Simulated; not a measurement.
Computed with DFT PBE, scalar-relativistic, plane waves, PAW. All cells share a 420 eV cutoff and Γ-centred k meshes spaced at most about 0.3 Å⁻¹ (2π included). No spin polarisation in the final relaxations.

All energies are static (0 K, no zero-point motion).

Two relaxed structures of MgCd3S4:

A.

```
CELL_PARAMETERS angstrom
5.44255 0.00000 0.00000
0.00000 5.44255 0.00000
0.00000 0.00000 5.44255
ATOMIC_POSITIONS crystal
Mg 0.50000 0.50000 0.50000
Cd 0.50000 0.00000 0.00000
Cd 0.00000 0.00000 0.50000
Cd 0.00000 0.50000 0.00000
S 0.00000 0.50000 0.50000
S 0.50000 0.50000 0.00000
S 0.00000 0.00000 0.00000
S 0.50000 0.00000 0.50000
```

B.

```
CELL_PARAMETERS angstrom
3.84419 0.00000 0.00000
0.00000 3.84419 0.00000
0.00000 0.00000 10.89387
ATOMIC_POSITIONS crystal
Mg 0.00000 0.00000 0.00000
Cd 0.50000 0.50000 0.24737
Cd 0.00000 0.00000 0.50000
Cd 0.50000 0.50000 0.75263
S 0.00000 0.00000 0.24382
S 0.50000 0.50000 0.50000
S 0.00000 0.00000 0.75618
S 0.50000 0.50000 0.00000
```

Problem. Which placement of the atoms is lower in energy, and by how much?

Solution. B is lower, by 3 meV/atom. The two share one framework of sites and differ in which element sits where. A has Mg and Cd ordered on rock salt sites, space group Pm-3m (No. 221), 20.2 Å³/atom and a gap of 0.23 eV on its mesh; B has Mg and Cd ordered on rock salt sites, space group P4/mmm (No. 123), 20.1 Å³/atom and a gap of 0.25 eV. Counting S atoms around Cd and Mg (those within 1.25 times the shortest such distance or 1.15 times the sum of covalent radii, 1.27 where that leaves under three), A and B both have Mg 6, Cd 6. In A, around Mg lie 6 S at 2.72 Å; Cd has 6 S at 2.72 Å; S on a site of symmetry 4/mmm has 2 Mg at 2.72 Å and 4 Cd at 2.72 Å; 1 more site not described. In B, Mg has 6 S at 2.66–2.72 Å; Cd on a site of symmetry 4mm has 6 S at 2.69–2.75 Å; S on a site of symmetry 4mm is surrounded by 1 Mg at 2.66 Å and 5 Cd at 2.72–2.79 Å; 3 more sites not described. Both come from invented guesses.

Kohn–Sham gaps at this level usually fall short of measured ones. With atoms moved at random, P4/mmm came back. Other cells relaxed within their symmetry can be saddle points.

Of two of the runs behind this (PBE cell relaxation; inputs of 8 atoms), the shorter took 2.3 min of wall time and the longer 4.5 min, on one thread of AMD EPYC (Zen 3). Launch command: `dft run input.yaml --threads 1 --pin off --max-ram 2560MiB --backend cpu --events-out ev --progress --plain --runs-dir out`. The hosts were shared with other jobs. The program was a development build.
